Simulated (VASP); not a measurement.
# AlAs in VASP: one cell, several levels of theory

AlAs built on the zincblende prototype, under +5.0 % strain along x alone is computed at one geometry. Runs: PBE, r2SCAN.

The runs shown are made with VASP 6.6.1. PAW datasets, plane waves. Calculated at 0 K for a non-magnetic cell.

## Step 1: The system as given

The cell comes from an earlier relaxation with r2SCAN in another program, then strained, with the atoms relaxed again.

The symmetry is I-4m2 (No. 119, tetragonal); a = 4.015 Å, c = 5.959 Å in the conventional setting, 24.01 Å³ an atom. Around Al lie 4 As at 2.50 Å; around As lie 4 Al at 2.50 Å.

The structure in full:

```cif
data_structure
_symmetry_space_group_name_H-M 'I-4m2'
_symmetry_Int_Tables_number 119
_cell_length_a 4.0148
_cell_length_b 4.0148
_cell_length_c 5.9589
_cell_angle_alpha 90.000
_cell_angle_beta 90.000
_cell_angle_gamma 90.000
_cell_volume 96.05
loop_
_atom_site_label
_atom_site_type_symbol
_atom_site_symmetry_multiplicity
_atom_site_Wyckoff_symbol
_atom_site_fract_x
_atom_site_fract_y
_atom_site_fract_z
_atom_site_occupancy
Al1 Al 2 a 0.00000 0.00000 0.00000 1
As1 As 2 d 0.50000 0.00000 0.25000 1
```

## Step 2: Single point with PBE

INCAR

```
ENCUT = 520.000000
SIGMA = 0.020000
EDIFF = 1.00e-07
GGA = PE
PREC = Accurate
IBRION = -1
ISIF = 2
ISMEAR = -1
NBANDS = 11
NELM = 120
NSW = 0
LASPH = .TRUE.
LCHARG = .FALSE.
LWAVE = .FALSE.
LREAL = .FALSE.
```

KPOINTS

```
KPOINTS created by Atomic Simulation Environment
0
Gamma
8 8 8
0 0 0
```

KPOINTS_OPT

```
special points
6
Reciprocal
0.0000000000 0.0000000000 0.0000000000 1
-0.5000000000 -0.5000000000 0.0000000000 1
-0.3750000000 -0.3750000000 0.2500000000 1
-0.3750000000 0.0000000000 0.3750000000 1
0.0000000000 0.0000000000 0.5000000000 1
-0.5000000000 -0.2500000000 0.2500000000 1
```

POSCAR

```
Al As
 1.0000000000000000
     0.0000000000000000    2.8389246377999999    2.8389246377999999
     2.9794514073000000    0.0000000000000000    2.8389246377999999
     2.9794514073000000    2.8389246377999999    0.0000000000000000
 Al  As
   1   1
Cartesian
  0.0000000000000000  0.0000000000000000  0.0000000000000000
  1.4897257036500000  1.4194623189000000  1.4194623189000000
```

The run uses the recommended PBE PAW datasets (8 valence electrons a neutral cell).

The run is started by

```console
mpirun -np 1 vasp_std
```

Printed to the terminal (iteration lines stand in OSZICAR):

```text
POSCAR found type information on POSCAR AlAs
 POSCAR found :  2 types and       2 ions
 LDA part: xc-table for (Slater+PW92), standard interpolation
 POSCAR, INCAR and KPOINTS ok, starting setup
 FFT: planning ... GRIDC
 FFT: planning ... GRID_SOFT
 FFT: planning ... GRID
 WAVECAR not read
 entering main loop
 Start KPOINTS_OPT (optional k-point list driver)
k-point batch [1-6\6]
```

OSZICAR:

```text
N       E                     dE             d eps       ncg     rms          rms(c)
DAV:   1     0.137018916986E+02    0.13702E+02   -0.29252E+03  1298   0.540E+02
DAV:   2    -0.858556870039E+01   -0.22287E+02   -0.21303E+02  1672   0.860E+01
DAV:   3    -0.957461093715E+01   -0.98904E+00   -0.98761E+00  1673   0.182E+01
DAV:   4    -0.958215694798E+01   -0.75460E-02   -0.75452E-02  1497   0.190E+00
DAV:   5    -0.958230668906E+01   -0.14974E-03   -0.14974E-03  1655   0.258E-01    0.306E+00
DAV:   6    -0.939828151543E+01    0.18403E+00   -0.35384E-01  1406   0.210E+00    0.176E+00
DAV:   7    -0.936983959730E+01    0.28442E-01   -0.15787E-01  1495   0.153E+00    0.668E-01
DAV:   8    -0.937045094952E+01   -0.61135E-03   -0.11223E-02  1457   0.484E-01    0.115E-01
DAV:   9    -0.937054470886E+01   -0.93759E-04   -0.45035E-04  1544   0.117E-01    0.650E-02
DAV:  10    -0.937069652001E+01   -0.15181E-03   -0.21209E-04  1449   0.765E-02    0.828E-03
DAV:  11    -0.937070013003E+01   -0.36100E-05   -0.23015E-05  1585   0.198E-02    0.529E-03
DAV:  12    -0.937070041306E+01   -0.28303E-06   -0.21448E-06  1511   0.736E-03    0.198E-03
DAV:  13    -0.937070062287E+01   -0.20981E-06   -0.16030E-07  1565   0.215E-03    0.126E-03
DAV:  14    -0.937070059985E+01    0.23016E-07   -0.24522E-08   830   0.735E-04
   1 F= -.93707006E+01 E0= -.93707006E+01  d E =-.764344E-12
       N       E                     dE             ncg
DAV:   1     0.107862162153E+04   -0.14318E+04      132
DAV:   2     0.943159918911E+03   -0.13546E+03      172
DAV:   3     0.936761658812E+03   -0.63983E+01      173
DAV:   4     0.936709798785E+03   -0.51860E-01      167
DAV:   5     0.936708842582E+03   -0.95620E-03      167
DAV:   6     0.936708811749E+03   -0.30832E-04      178
DAV:   7     0.936708810820E+03   -0.92909E-06      169
DAV:   8     0.936708810795E+03   -0.25582E-07      151
```

The lines after F= are the extra pass for the points of KPOINTS_OPT, at fixed density; their E is not a total energy.

OUTCAR, selected sections:

```text
k-points           NKPTS =     59   k-points in BZ     NKDIM =     59   number of bands    NBANDS=     11

   NELECT =       8.0000    total number of electrons

   dimension x,y,z NGX =    30 NGY =   32 NGZ =   32
   dimension x,y,z NGXF=    60 NGYF=   64 NGZF=   64

  energy-cutoff  :      520.00
  volume of cell :       48.03
      direct lattice vectors                 reciprocal lattice vectors
     0.000000000  2.838924638  2.838924638    -0.167816128  0.176123027  0.176123027
     2.979451407  0.000000000  2.838924638     0.167816128 -0.176123027  0.176123027
     2.979451407  2.838924638  0.000000000     0.167816128  0.176123027 -0.176123027

 k-points in reciprocal lattice and weights: KPOINTS created by Atomic Simulation Env
   0.00000000  0.00000000  0.00000000       0.002
   0.12500000  0.00000000  0.00000000       0.016
   0.25000000  0.00000000  0.00000000       0.016
   0.37500000  0.00000000  0.00000000       0.016
   0.50000000  0.00000000  0.00000000       0.008
   0.12500000  0.12500000  0.00000000       0.008
   0.25000000  0.12500000  0.00000000       0.031
   0.37500000  0.12500000 -0.00000000       0.031
[... 51 more k-points ...]

 E-fermi :   3.9483

 k-point     1 :       0.0000    0.0000    0.0000
  band No.  band energies     occupation
      1      -8.1349      2.00000
      2       3.2529      2.00000
      3       3.5023      2.00000
      4       3.5023      2.00000
      5       5.0102      0.00000
      6       7.5891      0.00000
      7       7.5891      0.00000
      8       7.6718      0.00000
      9      11.8476      0.00000
     10      12.0022      0.00000
     11      12.7459      0.00000

 k-point     2 :       0.1250    0.0000    0.0000
  band No.  band energies     occupation
      1      -7.9930      2.00000
      2       1.9854      2.00000
      3       3.1687      2.00000
      4       3.3705      2.00000
      5       5.8499      0.00000
      6       7.7869      0.00000
      7       7.8649      0.00000
      8       8.0448      0.00000
      9      11.3990      0.00000
     10      12.0737      0.00000
     11      12.7084      0.00000

 k-point     3 :       0.2500    0.0000    0.0000
  band No.  band energies     occupation
      1      -7.6016      2.00000
      2       0.1294      2.00000
      3       2.8216      2.00000
      4       3.1091      2.00000
      5       5.7660      0.00000
      6       8.1451      0.00000
      7       8.2937      0.00000
      8       9.5379      0.00000
      9      11.5160      0.00000
     10      11.7500      0.00000
     11      12.7156      0.00000

 k-point     4 :       0.3750    0.0000    0.0000
  band No.  band energies     occupation
      1      -7.1027      2.00000
      2      -1.3198      2.00000
      3       2.5447      2.00000
      4       2.9005      2.00000
      5       5.4326      0.00000
      6       8.0319      0.00000
      7       8.3138      0.00000
      8      10.9352      0.00000
      9      12.5834      0.00000
     10      12.7523      0.00000
     11      13.1951      0.00000

 k-point     5 :       0.5000    0.0000    0.0000
  band No.  band energies     occupation
      1      -6.8414      2.00000
      2      -1.9065      2.00000
      3       2.4435      2.00000
      4       2.8250      2.00000
      5       5.3022      0.00000
      6       7.9319      0.00000
      7       8.2349      0.00000
      8      11.0717      0.00000
      9      14.0035      0.00000
     10      14.5182      0.00000
     11      14.9632      0.00000

 k-point     6 :       0.1250    0.1250    0.0000
  band No.  band energies     occupation
      1      -7.9401      2.00000
      2       2.0633      2.00000
      3       2.8093      2.00000
      4       2.9922      2.00000
      5       6.4751      0.00000
      6       6.9559      0.00000
      7       8.2148      0.00000
      8       8.5573      0.00000
      9      10.9895      0.00000
     10      12.3198      0.00000
     11      13.0998      0.00000

 k-point     7 :       0.2500    0.1250    0.0000
  band No.  band energies     occupation
      1      -7.6250      2.00000
      2       0.6050      2.00000
      3       2.4718      2.00000
      4       2.6745      2.00000
      5       6.5402      0.00000
      6       7.2858      0.00000
      7       8.8094      0.00000
      8       9.1536      0.00000
      9      10.9230      0.00000
     10      12.4621      0.00000
     11      13.8541      0.00000

 k-point     8 :       0.3750    0.1250   -0.0000
  band No.  band energies     occupation
      1      -7.1475      2.00000
      2      -0.8822      2.00000
      3       2.1396      2.00000
      4       2.3738      2.00000
      5       6.2153      0.00000
      6       7.9085      0.00000
      7       8.9060      0.00000
      8       9.4291      0.00000
      9      12.3504      0.00000
     10      13.3977      0.00000
     11      13.8941      0.00000

 k-point     9 :       0.5000    0.1250    0.0000
  band No.  band energies     occupation
      1      -6.7788      2.00000
      2      -1.7404      2.00000
      3       1.8473      2.00000
      4       2.3228      2.00000
      5       6.0469      0.00000
      6       7.9233      0.00000
      7       8.6347      0.00000
      8      10.8864      0.00000
      9      12.6783      0.00000
     10      14.3708      0.00000
     11      15.0358      0.00000

 k-point    10 :      -0.3750    0.1250    0.0000
  band No.  band energies     occupation
      1      -6.8790      2.00000
      2      -1.5346      2.00000
      3       1.7387      2.00000
      4       2.5177      2.00000
      5       6.1311      0.00000
      6       8.0443      0.00000
      7       8.4732      0.00000
      8      11.1215      0.00000
      9      12.4273      0.00000
     10      13.1424      0.00000
     11      14.4540      0.00000

 k-point    11 :      -0.2500    0.1250    0.0000
  band No.  band energies     occupation
      1      -7.3351      2.00000
      2      -0.4162      2.00000
      3       1.9159      2.00000
      4       2.8667      2.00000
      5       6.4211      0.00000
      6       8.2189      0.00000
      7       8.3861      0.00000
      8       9.6997      0.00000
      9      10.9718      0.00000
     10      12.9293      0.00000
     11      14.1369      0.00000

[... the tables of k-points 12 to 59 left out ...]

  Total       -0.9756941     -0.0979370     -0.0979370      0.0000000      0.0000000      0.0000000
  in kB      -32.5499417     -3.2672572     -3.2672572      0.0000000      0.0000000      0.0000000
  external PRESSURE =     -13.0281520 kB  Pullay stress =       0.0000000 kB

 POSITION                                       TOTAL-FORCE (eV/Angst)
 -----------------------------------------------------------------------------------
      0.00000      0.00000      0.00000         0.000000      0.000000      0.000000
      1.48973      1.41946      1.41946        -0.000000     -0.000000     -0.000000
 -----------------------------------------------------------------------------------
    total drift:                               -0.000000      0.000001      0.000001

  FREE ENERGIE OF THE ION-ELECTRON SYSTEM (eV)
  ---------------------------------------------------
  free  energy   TOTEN  =        -9.3707005999 eV

  energy  without entropy=       -9.3707005999  energy(sigma->0) =       -9.37070060
```

Wall time 49 s (1 MPI rank of Intel Xeon Platinum 8488C, shared host); peak memory 0.21 GiB.

The levels at the points of KPOINTS_OPT are read from vasprun.xml.

Band energies at the special points (eV, zero at the top of v, the last band that the electrons fill by count):

| point | v−1 | v | c | c+1 |
| --- | --- | --- | --- | --- |
| Γ | 0.00 | 0.00 | 1.51 | 4.09 |
| X | -2.23 | -2.23 | 1.37 | 2.06 |
| U | -3.27 | -1.88 | 2.07 | 4.58 |
| K | -3.27 | -1.88 | 2.07 | 4.58 |
| L | -1.06 | -0.68 | 1.80 | 4.43 |
| W | -3.04 | -2.72 | 3.95 | 4.92 |

PBE gives an indirect gap of 1.37 eV, from Γ to X; the least direct gap is 1.51 eV. The pressure is -1.30 GPa; the forces vanish within 0.01 eV/Å.

(Part 1 of 2 ends here.)
